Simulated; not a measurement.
Structure: a 12-atom cell of HfTi3O8 built on polar orthorhombic HfO2 (relaxed group P2), at its r2SCAN minimum. The symmetry is P2 (No. 3, monoclinic); conventional cell a = 4.644 Å, b = 5.570 Å, c = 4.974 Å, β = 90.9°, 10.72 Å³ an atom. Hf is surrounded by 6 O at 2.02–2.17 Å; Ti is surrounded by 6 O at 1.87–2.14 Å; Ti is surrounded by 6 O at 1.89–2.04 Å; Ti is surrounded by 6 O at 1.86–2.15 Å; O is surrounded by 2 Ti at 1.89–1.97 Å and 1 Hf at 2.17 Å; O is surrounded by 2 Ti at 1.86–2.14 Å and 1 Hf at 2.06 Å; O is surrounded by 3 Ti at 1.87–2.15 Å; O is surrounded by 2 Ti at 1.92–2.04 Å and 1 Hf at 2.02 Å.

```
Hf Ti O
1.0
     4.64391   -0.03676   -0.00001
    -0.03732    4.97352   -0.00002
    -0.00002   -0.00002    5.57001
Hf Ti O
1 3 8
Direct
  0.25000 0.20434 0.07108
  0.25000 0.70433 0.43568
  0.75000 0.20433 0.57652
  0.75000 0.70434 0.92478
  0.02071 0.37530 0.37222
  0.01528 0.85750 0.13639
  0.51284 0.52756 0.63126
  0.53870 0.02487 0.85610
  0.47928 0.03336 0.37221
  0.48472 0.55117 0.13639
  0.96130 0.38380 0.85610
  0.98716 0.88110 0.63126
```

3 runs of a plane-wave code on this cell differ in the functional (and in the settings that go with it). Levels are in eV from each run's valence top; v1 is the last filled band, c1 the first empty one.

Run A, mean stress -1.9 GPa (compression positive):

| point | v2 | v1 | c1 | c2 |
| --- | --- | --- | --- | --- |
| Γ | 0.00 | 0.00 | 4.38 | 4.51 |
| Z | -0.17 | -0.10 | 4.44 | 4.86 |
| D | -0.44 | -0.30 | 4.54 | 4.63 |
| B | -0.28 | -0.27 | 4.42 | 4.45 |

Run B, mean stress -2.0 GPa (compression positive):

| point | v2 | v1 | c1 | c2 |
| --- | --- | --- | --- | --- |
| Γ | -0.01 | 0.00 | 5.13 | 5.27 |
| Z | -0.17 | -0.11 | 5.20 | 5.62 |
| D | -0.45 | -0.31 | 5.30 | 5.39 |
| B | -0.29 | -0.28 | 5.17 | 5.21 |

Run C, mean stress 0.0 GPa (compression positive):

| point | v2 | v1 | c1 | c2 |
| --- | --- | --- | --- | --- |
| Γ | -0.03 | 0.00 | 3.16 | 3.30 |
| Z | -0.17 | -0.10 | 3.21 | 3.59 |
| D | -0.42 | -0.28 | 3.31 | 3.38 |
| B | -0.25 | -0.23 | 3.20 | 3.23 |

Q: Match the runs to r2SCAN, HSE06, PBE0.

A: A is HSE06, B is PBE0, C is r2SCAN. In order of the gap: r2SCAN 3.15, HSE06 4.38, PBE0 5.13 eV. The stress vanishes for r2SCAN, which relaxed the cell.

All values are calculated for a non-magnetic cell, which may be hypothetical.

No spin-orbit coupling is included; it can move band edges with weight on the heavy atoms by tenths of an eV.

The stress of a hybrid is loosely converged in these runs.

The meshes of the hybrids are coarse, so their gaps aren't converged to the digits shown.

Wall time of the runs with 12 atoms in the input: PBE band structure, 18 s; r2SCAN single point, 31 s; r2SCAN relaxation, 37 s; PBE0 single point, 2.1 min; HSE06 single point, 2.3 min; PBE relaxation, 3.2 min. They ran on one NVIDIA H100 GPU, with 2 threads of AMD EPYC 7R13 (Zen 3). The times give a sense of scale, and aren't a controlled comparison. The hosts were shared, so the times are rough. The program was a development build.
